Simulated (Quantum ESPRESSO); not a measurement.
Runs of Quantum ESPRESSO 7.5 on CeN. Symmetry: P-6m2, No. 187, hexagonal system. Conventional cell: a = 3.422 Å, b = 3.422 Å, c = 3.340 Å, α = 90.00°, β = 90.00°, γ = 120.00°. Around Ce (site symmetry -6m2) lie 6 N at 2.59 Å. N (site symmetry -6m2) has 6 Ce at 2.59 Å as nearest neighbours. The cell comes from a database or a generator and needn't be the stable form of this composition.

```tsv
spin	U	fixed moment (μB)	smearing	magnetic state asked for	moments locked	other keys	gap on the mesh (eV)	pressure (GPa)	moment (μB)
collinear, ferromagnetic start	Ce f U = 8 eV	-	gaussian 0.05 eV	free	none	-	none	-1.1	0.78
collinear, ferromagnetic start	Ce f U = 1 eV	-	gaussian 0.05 eV	free	none	-	none	-6.5	(a)
collinear, ferromagnetic start	Ce f U = 5 eV	-	gaussian 0.05 eV	free	none	-	0.20	3.7	1.00
collinear, ferromagnetic start	Ce f U = 0.001 eV	-	cold 0.01 eV	free	none	smearing = cold; width = 0.01	none	(b)	0.48
collinear, zero start	Ce f U = 6 eV	0.0	gaussian 0.05 eV	nm_spin	total	-	-	(c)	0.00
collinear, ferromagnetic start	Ce f U = 6 eV	-	gaussian 0.05 eV	free	none	-	0.23	4.6	1.00
```

Alike in all rows: task single point; level PBE+U; potentials or basis SSSP 1.3 efficiency PBE; cell as given; k mesh 3 × 3 × 3; cutoff (eV) 816; the mesh is coarse, so values aren't converged.

**Question.** Fill in the values left out.

**Answer.** (a) 0.83; (b) -9.1; (c) -2.9.

Caveats: all runs use coarse meshes; the magnetic or orbital state may not be the lowest; spin-orbit coupling is left out, which moves the levels of the heavy elements; an odd mesh through Γ misses points on the zone boundary, where band edges often lie (some runs); the total moment is fixed, so each spin has its own Fermi level (some runs).

A k mesh can miss the band edges, and the runs leave out spin-orbit coupling on Ce.

A gap of «none» marks a metal or a gap under the smearing width.

Timing: 6 timed runs behind this (PBE+U single point; inputs of 2 atoms) took 59 s to 2.4 min of wall time each (median 93 s), on one thread of Arm Neoverse V1. Launch command: `OMP_NUM_THREADS=1 pw.x -in pw.in > pw.out`. The hosts were shared with other jobs, which can slow a run.
